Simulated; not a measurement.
Computed with DFT PBE, scalar-relativistic, plane waves, PAW. All cells share a 420 eV cutoff and Γ-centred k meshes spaced at most about 0.3 Å⁻¹ (about 0.25 or finer for metals, 2π included). No spin polarisation.

These are static total energies at zero pressure.

Two relaxed structures of Si2B3:

1.

```xyz
10
Lattice="4.4793 0.0000 0.0000 0.0000 4.4793 0.0000 0.0000 0.0000 5.5405" Properties=species:S:1:pos:R:3 pbc="T T T"
Si    1.3305    1.3305    2.6731
Si    3.1488    3.1488    2.6731
Si    3.1488    1.3305    5.4433
Si    1.3305    3.1488    5.4433
B     3.3067    3.3067    4.7175
B     1.1726    1.1726    4.7175
B     1.1726    3.3067    1.9473
B     3.3067    1.1726    1.9473
B     0.0000    0.0000    1.9641
B     0.0000    0.0000    4.7344
```

2.

```xyz
5
Lattice="3.0708 0.0000 0.0000 -1.5354 2.6594 0.0000 0.0000 0.0000 5.7861" Properties=species:S:1:pos:R:3 pbc="T T T"
Si    1.5354    0.8865    4.6912
Si    0.0000    1.7729    1.0949
B     0.0000    0.0000    0.0000
B     0.0000    1.7729    3.0598
B     1.5354    0.8865    2.7263
```

Question: Which is lower in energy, and by how much?

Answer: Cell 2 is lower, by 139 meV/atom. Cell 1 has space group P4_2cm (No. 101), 11.1 Å³/atom and no gap on its mesh; cell 2 has space group P-3m1 (No. 164), 9.5 Å³/atom and no gap. Counting B atoms around Si (those within 1.25 times the shortest such distance or 1.15 times the sum of covalent radii; a plus sign parts nearer from farther groups), cell 1 has Si 4 and cell 2 has Si 4+3. Cell 1 holds B–B units of three or more atoms (shortest 1.66 Å); cell 2 holds B–B nets (shortest 1.80 Å). The denser one is the lower, and pressure would at first widen the difference. Even the lower one lies +0.31 eV/atom against the reference forms of the elements (uncorrected), so neither is stable at this level. Both come from invented guesses.

Cells relaxed within their symmetry can be saddle points.
